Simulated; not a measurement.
# Polymorphs of Ta3F2

Method: DFT PBE, scalar-relativistic, plane waves, PAW. Settings: cutoff 420 eV, Γ-centred meshes spaced at most about 0.3 Å⁻¹, and about 0.25 Å⁻¹ or finer for metals (2π included), Gaussian smearing. No spin polarisation.

The zero of energy is the elements' standard structures at the same level (F₂ as a molecule); no fitted shifts are applied.

All energies are static (0 K, no zero-point motion). Only the structures computed here compete, so a lower one can exist. Spin–orbit coupling, which can matter for Ta, is left out. In P-1, P-3m1, I4/mmm, Cm an odd number of electrons in the primitive cell allows no gap without spin; a larger cell or a magnetic state could open one. A magnetic state wasn't ruled out in cells without spin, among them P-1, P-3m1, I4/mmm, Cm.

Invented guesses were relaxed alike, and ends that match in structure were merged. ΔE counts from the first row. Coordination counts F atoms around Ta (those within 1.25 times the shortest such distance or 1.15 times the sum of covalent radii, 1.27 where that leaves under three; a plus sign parts nearer from farther groups; the shortest distance is added where it exceeds 1.18 times the sum of covalent radii; a slash parts the counts of unlike sites). The ends were matched against large subsets of the Crystallography Open Database and the Materials Project, so a missing match doesn't prove that a structure is unreported.

```csv
#,reached from,type and space group,atoms,Å³/atom,coordination,ΔE (meV/atom),gap on mesh (eV),in databases
1,"a relaxed cell, shaken at random and relaxed again",P-1 (No. 2),5,16.5,Ta 3/2+4 from 3.8 Å,0,0.00,no match
2,a cell proposed by chemical analogy,P-3m1 (No. 164),5,16.5,Ta 3/6+6 from 4.3 Å,168,0.00,no match
3,a cell proposed by chemical analogy,I4/mmm (No. 139),5,20.2,Ta 1/8 from 4.2 Å,202,0.00,no match
4,B2Pt3 type (Cm),Cm (No. 8),5,17.5,Ta 3/4/4 from 4.0 Å,580,0.00,no match
5,anti-corundum type (R-3c),R-3c (No. 167),10,15.3,Ta 2,879,0.00,no match
6,Mg3P2 type (Pn-3m),Pn-3m (No. 224),10,17.4,Ta 4,1874,0.00,no match
```

The lowest: Space group P-1 (No. 2), triclinic, a = 2.891 Å, b = 2.891 Å, c = 10.735 Å, α = 85.5°, β = 84.7°, γ = 67.8°. Around Ta on a site of symmetry 1 lie 3 F at 2.19–2.28 Å, 6 Ta at 2.81–2.89 Å and 4 Ta at 3.23–3.34 Å; Ta on a site of symmetry -1 has 8 Ta at 2.81–2.89 Å and 6 Ta at 3.23–3.34 Å; around F lie 3 Ta at 2.19–2.28 Å. Its energy over the elements is −1.40 eV/atom. It lies below the elements, which doesn't yet make it stable against other compounds or structures. An observed structure of this formula, if there is one, may be missing.

```cif
data_structure
_symmetry_space_group_name_H-M 'P 1'
_symmetry_Int_Tables_number 1
_cell_length_a 2.8912
_cell_length_b 2.8914
_cell_length_c 10.7348
_cell_angle_alpha 85.521
_cell_angle_beta 84.651
_cell_angle_gamma 67.807
_cell_volume 82.64
loop_
_atom_site_label
_atom_site_type_symbol
_atom_site_fract_x
_atom_site_fract_y
_atom_site_fract_z
_atom_site_occupancy
Ta1 Ta 0.44471 0.46402 0.21585 1
Ta2 Ta 0.55529 0.53598 0.78415 1
Ta3 Ta 0.00000 0.00000 0.00000 1
F1 F 0.75164 0.78333 0.34988 1
F2 F 0.24836 0.21667 0.65012 1
```

The second: Space group P-3m1 (No. 164), trigonal, a = 2.919 Å, c = 11.153 Å. Ta on a site of symmetry 3m has 3 F at 2.23 Å and 9 Ta at 2.92–3.05 Å; Ta on a site of symmetry -3m is surrounded by 12 Ta at 2.92–3.05 Å; around F lie 3 Ta at 2.23 Å. Counting F atoms around Ta, the first has Ta 3/2+4 from 3.8 Å and the second has Ta 3/6+6 from 4.3 Å. Cells relaxed within their symmetry can be saddle points. Some structure types and database cells were kept out of the candidates from the start, so a known form may be missing.
